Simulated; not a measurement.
**CdO: relaxation of cell and atoms**

Theory: DFT, PBE, PAW with the program's default frozen-core files, scalar-relativistic.

Command: `dft run input.yaml --threads 1 --pin off --max-ram 2048MiB --backend cpu --events-out ev --progress --plain --runs-dir out` The run took 20 s on 1 thread of Arm Neoverse V2 (shared host), peak memory 0.34 GiB.

```yaml
crystal:
  lattice:
    - [0.0, 2.4213926965, 2.4213926965]
    - [2.4213926965, 0.0, 2.4213926965]
    - [2.4213926965, 2.4213926965, 0.0]
  atoms:
    - { symbol: Cd, position: [0.0, 0.0, 0.0] }
    - { symbol: O, position: [0.25, 0.25, 0.25] }
kpoints:
  mp_grid: { grid: [13, 13, 13] }
scf:
  occupations: { method: fermi_dirac, width: 0.05 }
hamiltonian:
  xc: pbe
  pseudopotentials: { kind: paw }
output:
  forces: true
  stress: true
relax:
  f_tol: 0.005
  max_steps: 80
  cell: {}
```

The cell is built from the zincblende type as a first guess.

The cutoff is 420 eV; energies and pressures of the walk include the program's estimate of the Pulay term.

Each frame lists the cell vectors (Å), then Cartesian positions (Å); symmetry keeps all forces zero. Free energies count from the first step, -8821.0619 eV.

The walk took 8 evaluations in all; steps that aren't listed are left out.

Step 1: E = 0.0 meV, P = 24.40 GPa

```
cell 0.0000 2.4214 2.4214 2.4214 0.0000 2.4214 2.4214 2.4214 0.0000
Cd    0.0000    0.0000    0.0000
O     1.2107    1.2107    1.2107
```

Step 2:

```
cell 0.0000 2.5382 2.5382 2.5382 0.0000 2.5382 2.5382 2.5382 0.0000
Cd    0.0000    0.0000    0.0000
O     1.2691    1.2691    1.2691
```

Step 3: E = -320.1 meV, P = 0.49 GPa

```
cell 0.0000 2.5525 2.5525 2.5525 0.0000 2.5525 2.5525 2.5525 0.0000
Cd    0.0000    0.0000    0.0000
O     1.2762    1.2762    1.2762
```

Step 4: E = -319.9 meV, P = 0.01 GPa

```
cell 0.0000 2.5561 2.5561 2.5561 0.0000 2.5561 2.5561 2.5561 0.0000
Cd    0.0000    0.0000    0.0000
O     1.2781    1.2781    1.2781
```

Step 5: E = -349.8 meV, P = 1.24 GPa (the cell of the step before, solved again on a basis chosen afresh, hence the jump)

Q: Give the energy, pressure of step 2.

A: E = -316.5 meV, P = 2.42 GPa
```
Cd    0.0000    0.0000    0.0000
O     1.2691    1.2691    1.2691
```

Q: How does the relaxation end?

A: It converges, with a = 5.134 Å, b = 5.134 Å, c = 5.134 Å, α = 90.00°, β = 90.00°, γ = 90.00° (conventional cell, space group F-43m). The last solve (on a basis chosen afresh for the final cell, so its energy is not quite comparable) gives E = -351.4 meV, P = 0.01 GPa:
```
cell 0.0000 2.5671 2.5671 2.5671 0.0000 2.5671 2.5671 2.5671 0.0000
Cd    0.0000    0.0000    0.0000
O     1.2835    1.2835    1.2835
```
